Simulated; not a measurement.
Runs of the program on GaBi. The structure is cubic, space group Fm-3m (No. 225). The conventional cell has a = 5.998 Å, b = 5.998 Å, c = 5.998 Å, α = 90.00°, β = 90.00°, γ = 90.00°. Ga (site symmetry m-3m) has 6 Bi at 3.00 Å as nearest neighbours. Bi (site symmetry m-3m) is surrounded by 6 Ga at 3.00 Å. The cell was built by a generator and needn't be a form met in nature.

| task | level | cell | gap on the mesh (eV) | pressure (GPa) | relaxed volume (Å³/atom) |
| --- | --- | --- | --- | --- | --- |
| relaxation of cell and atoms | revPBE | relaxed | none | 0.0 | 27.59 |
| relaxation of cell and atoms | RPBE | relaxed | none | 0.0 | 27.85 |
| relaxation of cell and atoms | BLYP | relaxed | none | 0.0 | 29.40 |
| single point | PBE | as given | none | (a) | - |

Alike in all rows: potentials or basis built-in PAW; no spin polarisation; k mesh 8 × 8 × 8; cutoff (eV) 420; smearing fermi-dirac 0.05 eV.

Task: Estimate the missing entries.

Result: (a) -0.1.

Caveats: spin-orbit coupling is left out, which moves the levels of the heavy elements; the plane-wave basis is chosen anew once the cell has moved, so the energies of steps on either side of that aren't comparable (some runs); the PAW data sets come from PBE, with cores solved anew for the run's functional, which leaves a small shift of forces and pressure (some runs).

A k mesh can miss the band edges, and the runs leave out spin-orbit coupling on Bi, Ga.

A gap of «none» marks a metal or a gap under the smearing width.

Wall time of the runs with 2 atoms in the input: PBE single point, 1.1 s; revPBE cell relaxation, 3.6 s; RPBE cell relaxation, 4.1 s; BLYP cell relaxation, 5.3 s. They ran on 2 threads of Arm Neoverse V2. Launch command: `dft run input.yaml --threads 2 --pin off --max-ram 5632MiB --backend cpu --events-out ev --progress --plain --runs-dir out`. This isn't a like-for-like benchmark. The hosts were shared with other jobs. The program was a development build.
